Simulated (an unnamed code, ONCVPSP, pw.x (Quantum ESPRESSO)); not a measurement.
## Equation-of-state test of one ONCV potential (aluminium (Al))

ONCVPSP 4.0.1.1 (patched build) input, shortened (lines: element, Z, core and valence counts, functional; n l f; lmax; l rc ep ncon nbas qcut; lloc lpopt rc5 dvloc0; l nproj debl; icmod fcfact rcfact), PBEsol, scalar-relativistic:

```
  Al 13.00    3    2  -116133      upf
    1    0    2.00
    2    0    2.00
    2    1    6.00
    3    0    2.00
    3    1    1.00
    2
    0    2.15    0.00    4    7    3.50
    1    2.55    0.00    4    8    2.70
    2    2.55    0.20    5    8    4.00
    4    5    2.00    1.00
    0    2    2.40
    1    1    2.00
    2    2    2.40
    1    0.65    0.00
```

Crystal test: bcc Al in pw.x 7.5, no spin, 14³ k-points, Fermi–Dirac smearing 0.01 Ry, cutoffs 50/200 Ry. The lattice is a test structure that the element need not adopt, and mesh and smearing are coarse.

pw.x input:

```
&control
  calculation='scf', prefix='x', pseudo_dir='./', outdir='./tmp', tstress=.true., disk_io='low'
/
&system
  ibrav=0, nat=1, ntyp=1, ecutwfc=50, ecutrho=200, nbnd=8,
  occupations='smearing', smearing='fd', degauss=0.01
/
&electrons
  conv_thr=1e-09, mixing_beta=0.4, electron_maxstep=70
/
ATOMIC_SPECIES
Al 1.0 Al.UPF
CELL_PARAMETERS angstrom
  -1.60619344 1.60619344 1.60619344
  1.60619344 -1.60619344 1.60619344
  1.60619344 1.60619344 -1.60619344
ATOMIC_POSITIONS crystal
Al 0.0000 0.0000 0.0000
K_POINTS automatic
14 14 14 0 0 0
```

```bash
pw.x < Al.scf.in > Al.scf.out
```

**Question.** How does the run end?

**Answer.** It converges; the pressure is -0.22 GPa against 0.16 GPa from all-electron LAPW.  The log shows:

```
Message from routine setup:
     using ibrav=0 with symmetry is DISCOURAGED, use correct ibrav instead
     lattice parameter (alat)  =       5.2572  a.u.
     unit-cell volume          =     111.8536 (a.u.)^3
     number of electrons       =         3.00
     number of Kohn-Sham states=            8
     kinetic-energy cutoff     =      50.0000  Ry
     charge density cutoff     =     200.0000  Ry
     scf convergence threshold =      1.0E-09
     Exchange-correlation= PBESOL
     number of k points=   104  Fermi-Dirac smearing, width (Ry)=  0.0100
     iteration #  1     ecut=    50.00 Ry     beta= 0.40
     total energy              =      -6.47634533 Ry
     estimated scf accuracy    <       0.00547368 Ry
     iteration #  2     ecut=    50.00 Ry     beta= 0.40
     total energy              =      -6.47554562 Ry
     estimated scf accuracy    <       0.00172187 Ry
     iteration #  3     ecut=    50.00 Ry     beta= 0.40
     total energy              =      -6.47561992 Ry
     estimated scf accuracy    <       0.00000121 Ry
     iteration #  4     ecut=    50.00 Ry     beta= 0.40
     total energy              =      -6.47562189 Ry
     estimated scf accuracy    <       0.00000001 Ry
     iteration #  5     ecut=    50.00 Ry     beta= 0.40
     total energy              =      -6.47562189 Ry
     estimated scf accuracy    <          4.2E-09 Ry
     iteration #  6     ecut=    50.00 Ry     beta= 0.40
     the Fermi energy is     7.8137 ev
!    total energy              =      -6.47562189 Ry
     estimated scf accuracy    <          3.0E-11 Ry
     smearing contrib. (-TS)   =      -0.00173268 Ry
     The total energy is F=E-TS. E is the sum of the following terms:
     one-electron contribution =       2.94672957 Ry
     hartree contribution      =       0.00463597 Ry
     xc contribution           =      -4.02982905 Ry
     ewald contribution        =      -5.39542571 Ry
     convergence has been achieved in   6 iterations
          total   stress  (Ry/bohr**3)                   (kbar)     P=       -2.21
```

Time and hardware: one of the runs behind this, made with ONCVPSP, took 3.6 s of wall time on one thread of Arm Neoverse V1. The command was `oncvpsp.x < Al.dat > Al.out`. The host was shared with other jobs.
